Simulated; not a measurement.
**NaSbSe2 (ordering on rocksalt): G0W0 against its settings**

NaSbSe2, ordered on the rocksalt lattice (R-3m) with 4 atoms a cell, relaxed with r2SCAN; one-shot G0W0 without spin-orbit coupling. Spin-unpolarised throughout. Whether this structure exists isn't addressed.

```
CELL_PARAMETERS angstrom
2.06244 1.19075 7.02045
-2.06244 1.19075 7.02045
0.00000 -2.38150 7.02045
ATOMIC_POSITIONS crystal
Na 0.00000 0.00000 0.00000
Sb 0.50000 0.50000 0.50000
Se 0.24484 0.24484 0.24484
Se 0.75516 0.75516 0.75516
```

Gaps are read over the mesh points alone. G0W0 values are finite-basis, finite-mesh values.
```json
{"start": "PBE", "potentials": "PAW", "frequency model": "contour deformation", "mesh": "4×4×4", "empty bands": "168", "screening cutoff (eV)": "80", "Kohn-Sham gap (eV)": "0.73", "G0W0 gap (eV)": "1.17", "rough cost": "100 core-seconds"}
{"start": "PBE", "potentials": "PAW", "frequency model": "contour deformation", "mesh": "4×4×4", "empty bands": "389", "screening cutoff (eV)": "140", "Kohn-Sham gap (eV)": "0.73", "G0W0 gap (eV)": "1.24", "rough cost": "6 core-minutes"}
{"start": "PBE", "potentials": "PAW", "frequency model": "contour deformation", "mesh": "4×4×4", "empty bands": "714", "screening cutoff (eV)": "210", "Kohn-Sham gap (eV)": "0.73", "G0W0 gap (eV)": "1.26", "rough cost": "22 core-minutes"}
{"start": "HSE06", "potentials": "PAW", "frequency model": "contour deformation", "mesh": "4×4×4", "empty bands": "389", "screening cutoff (eV)": "140", "Kohn-Sham gap (eV)": "1.26", "G0W0 gap (eV)": "1.47", "rough cost": "10 core-minutes"}
{"start": "LDA", "potentials": "PAW", "frequency model": "contour deformation", "mesh": "4×4×4", "empty bands": "389", "screening cutoff (eV)": "140", "Kohn-Sham gap (eV)": "0.62", "G0W0 gap (eV)": "1.21", "rough cost": "5 core-minutes"}
{"start": "r2SCAN", "potentials": "PAW", "frequency model": "contour deformation", "mesh": "4×4×4", "empty bands": "389", "screening cutoff (eV)": "140", "Kohn-Sham gap (eV)": "1.01", "G0W0 gap (eV)": "1.36", "rough cost": "7 core-minutes"}
{"start": "PBE", "potentials": "PAW", "frequency model": "Godby-Needs pole", "mesh": "4×4×4", "empty bands": "389", "screening cutoff (eV)": "140", "Kohn-Sham gap (eV)": "0.73", "G0W0 gap (eV)": "1.22", "rough cost": "8 core-minutes"}
{"start": "PBE", "potentials": "PAW", "frequency model": "contour deformation", "mesh": "6×6×6", "empty bands": "168", "screening cutoff (eV)": "80", "Kohn-Sham gap (eV)": "0.65", "G0W0 gap (eV)": "1.06", "rough cost": "14 core-minutes"}
{"start": "PBE", "potentials": "norm-conserving", "frequency model": "contour deformation", "mesh": "4×4×4", "empty bands": "389", "screening cutoff (eV)": "140", "Kohn-Sham gap (eV)": "0.72", "G0W0 gap (eV)": "1.22", "rough cost": "15 core-minutes"}
```

The quasiparticle gap on this mesh is 1.26 eV (k = (0, 1/4, -1/4) to T), against 0.73 eV from PBE: +0.53 eV. Renormalisation factors Z lie between 0.71 and 0.77.

Raising bands and cutoff together moves the gap by +0.07 eV (80 to 140 eV), then +0.02 eV (140 to 210 eV); the last step is small, which bounds nothing strictly. Starting from HSE06 (1.26 eV against PBE's 0.73 eV) gives 1.47 eV, +0.23 eV from G0W0@PBE at the same screening cutoff. Starting from LDA (0.62 eV against PBE's 0.73 eV) gives 1.21 eV, -0.03 eV from G0W0@PBE at the same screening cutoff. Starting from r2SCAN (1.01 eV against PBE's 0.73 eV) gives 1.36 eV, +0.12 eV from G0W0@PBE at the same screening cutoff. The Godby-Needs plasmon pole differs from contour deformation by -0.02 eV. A 6×6×6 mesh in place of 4×4×4 changes the opening over PBE by -0.04 eV (the gap on the mesh by -0.11 eV, the PBE gap by -0.08 eV). Norm-conserving potentials (wave cutoff 1197 eV against 420 eV) shift the quasiparticle gap by -0.02 eV and the PBE gap by -0.01 eV. r2SCAN runs take a wave cutoff of 500 eV.

Coordinates of k points refer to the reciprocal vectors of the primitive cell of the runs.

Hardware for the timed runs behind this: 2 threads of AMD EPYC 9R45 (Zen 5). The hosts were shared with other jobs. The program was a development build.
